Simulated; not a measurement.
**Polymorphs of ErBe3Pd**

Level of theory: DFT PBE, scalar-relativistic, plane waves, PAW, and for the lanthanide a 4f-in-core norm-conserving potential. Settings: cutoff 770 eV, Γ-centred meshes spaced at most about 0.3 Å⁻¹, and about 0.25 Å⁻¹ or finer for metals (2π included), Gaussian smearing. No spin polarisation.

Energies over the elements count from the elements' standard structures at the same level, with no fitted energy shifts.

These are static total energies at zero pressure. Larger cells and other orderings weren't all tried, so the list isn't exhaustive.

Invented guesses were relaxed alike, and ends that match in structure were merged. ΔE counts from the first row. Coordination counts all near atoms (those within 1.25 times the shortest distance at each site; a plus sign parts nearer from farther groups; a slash parts the counts of unlike sites). The ends were matched against large subsets of the Crystallography Open Database and the Materials Project, so a missing match doesn't prove that a structure is unreported.

| # | reached from | type and space group | atoms | Å³/atom | coordination | ΔE (meV/atom) | gap on mesh (eV) | in databases |
| --- | --- | --- | --- | --- | --- | --- | --- | --- |
| 1 | random cell | P4/mmm (No. 123) | 5 | 14.3 | Er 12, Be 2/6, Pd 2 | 0 | 0.00 | no match |
| 2 | LaCuO3 type (Pm-3m) | antiperovskite, Pm-3m (No. 221) | 5 | 15.3 | Er 12+8, Be 2, Pd 6 | 17 | 0.00 | no match |
| 3 | Gd3InN type (Pm-3m) | antiperovskite, Pm-3m (No. 221) | 5 | 21.8 | Er 6, Be 2, Pd 12+8 | 2064 | 0.00 | no match |

The lowest: Space group P4/mmm (No. 123), tetragonal, a = 4.045 Å, c = 4.378 Å. Er is surrounded by 4 Pd at 2.86 Å, 8 Be at 2.98 Å, 8 Be at 3.60 Å and 4 Er at 4.05 Å; around Be on a site of symmetry mmm lie 2 Be at 2.02 Å, 4 Be at 2.86 Å, 4 Er at 2.98 Å and 4 Pd at 2.98 Å; around Be on a site of symmetry 4/mmm lie 4 Be at 2.02 Å and 2 Pd at 2.19 Å; around Pd lie 2 Be at 2.19 Å and 4 Er at 2.86 Å. Its energy over the elements is −0.06 eV/atom. A negative formation energy is needed for stability but isn't enough: competing phases decide. An observed structure of this formula, if there is one, may be missing.

Space group P4/mmm (No. 123). a = 4.045 Å, b = 4.045 Å, c = 4.378 Å, α = 90.00°, β = 90.00°, γ = 90.00°
| atom | site | symmetry | x | y | z |
| --- | --- | --- | --- | --- | --- |
| Er | 1d | 4/mmm | 0.5000 | 0.5000 | 0.5000 |
| Be | 2f | mmm. | 0.5000 | 0.0000 | 0.0000 |
| Be | 1a | 4/mmm | 0.0000 | 0.0000 | 0.0000 |
| Pd | 1b | 4/mmm | 0.0000 | 0.0000 | 0.5000 |

The second: Space group Pm-3m (No. 221), cubic, a = 4.249 Å. Er has 12 Be at 3.00 Å; Be is surrounded by 2 Pd at 2.12 Å, 4 Er at 3.00 Å and 8 Be at 3.00 Å; Pd has 6 Be at 2.12 Å. Counting all near atoms, the first has Er 12, Be 2/6, Pd 2 and the second has Er 12+8, Be 2, Pd 6. Cells relaxed within their symmetry can be saddle points.

```cif
data_structure
_symmetry_space_group_name_H-M 'P 1'
_symmetry_Int_Tables_number 1
_cell_length_a 4.2485
_cell_length_b 4.2485
_cell_length_c 4.2485
_cell_angle_alpha 90.000
_cell_angle_beta 90.000
_cell_angle_gamma 90.000
_cell_volume 76.69
loop_
_atom_site_label
_atom_site_type_symbol
_atom_site_fract_x
_atom_site_fract_y
_atom_site_fract_z
_atom_site_occupancy
Er1 Er 0.50000 0.50000 0.50000 1
Be1 Be 0.50000 0.00000 0.00000 1
Be2 Be 0.00000 0.50000 0.00000 1
Be3 Be 0.00000 0.00000 0.50000 1
Pd1 Pd 0.00000 0.00000 0.00000 1
```

Some candidate types were left out of the draw beforehand, so a known form may be missing.

The lanthanide is trivalent by construction, without f bands, f moments or other valences. The reference runs of the other elements, and any phases without the lanthanide, used 420 eV, which shifts energies against them by under 10 meV/atom. The lanthanide's reference is the lowest of its hcp, dhcp and fcc cells.
